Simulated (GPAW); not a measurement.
Wanted: an ASE script for a GPAW 26.7.0 run.

* Task: single point
* Functional: PBE
* Potentials or basis: GPAW PAW data sets (gpaw-data 1.2.1)
* Cutoff: 800 eV
* Basis: pw
* k mesh: 10 × 10 × 8
* Occupations: fermi-dirac, width 0.05 eV
* Spin: no spin polarisation
* Maxiter: 100

The structure of CuO lies in CuO.xyz:

```xyz
4
Lattice="3.4220509700 0.0000000000 0.0000000000 0.0000000000 3.4220509700 0.0000000000 0.0000000000 0.0000000000 4.2604614800" Properties=species:S:1:pos:R:3 pbc="T T T"
Cu     0.0000000000      1.7110254850      0.0000000000
Cu     1.7110254850      0.0000000000      2.1302307400
O      0.0000000000      0.0000000000      1.0651153700
O      0.0000000000      0.0000000000      3.1953461100
```

Measurements of this composition are mostly on another form, of space group No. 15.

One way to write it, as run:

run.py

```python
from ase.dft.bandgap import bandgap
from ase.io import read, write
from ase.units import GPa
from gpaw import GPAW, PW

atoms = read('CuO.xyz')

calc = GPAW(mode=PW(800),
            xc='PBE',
            kpts={'size': (10, 10, 8), 'gamma': True},
            occupations={'name': 'fermi-dirac', 'width': 0.05},
            nbands=33,
            convergence={'density': 1e-05, 'energy': 1e-05},
            maxiter=100,
            txt='gpaw.txt')
atoms.calc = calc
energy = atoms.get_potential_energy()
forces = atoms.get_forces()
stress = atoms.get_stress()
calc.write('gs.gpw')
write('result.traj', atoms)
print(f'Energy: {energy:.6f} eV')
print('Forces (eV/A):')
print(forces.round(4))
print('Stress (GPa):', (stress / GPa).round(3))
print('Fermi level:', round(calc.get_fermi_level(), 4), 'eV')
print(f'Gap: {bandgap(calc)[0]:.4f} eV, direct: {bandgap(calc, direct=True)[0]:.4f} eV')
```

Potentials or basis: GPAW PAW data sets (gpaw-data 1.2.1), pw.

Launch:

```sh
$ OMP_NUM_THREADS=1 python run.py
```

It gave:

- Pressure: -1.7 GPa
- Band gap on the k mesh: none (metal or under the smearing width)

Caveat: with this Cu data set, volumes or pressures lay over 1.5 % or 2 GPa off other programs in two to four cells of ten; the run has no spin polarisation; semilocal functionals often make such compounds metallic where correlation or magnetic order opens a gap, which also shifts bond lengths.

Run time: 4.5 min on 1 thread of Arm Neoverse V2 (shared host), peak memory 0.5 GiB.
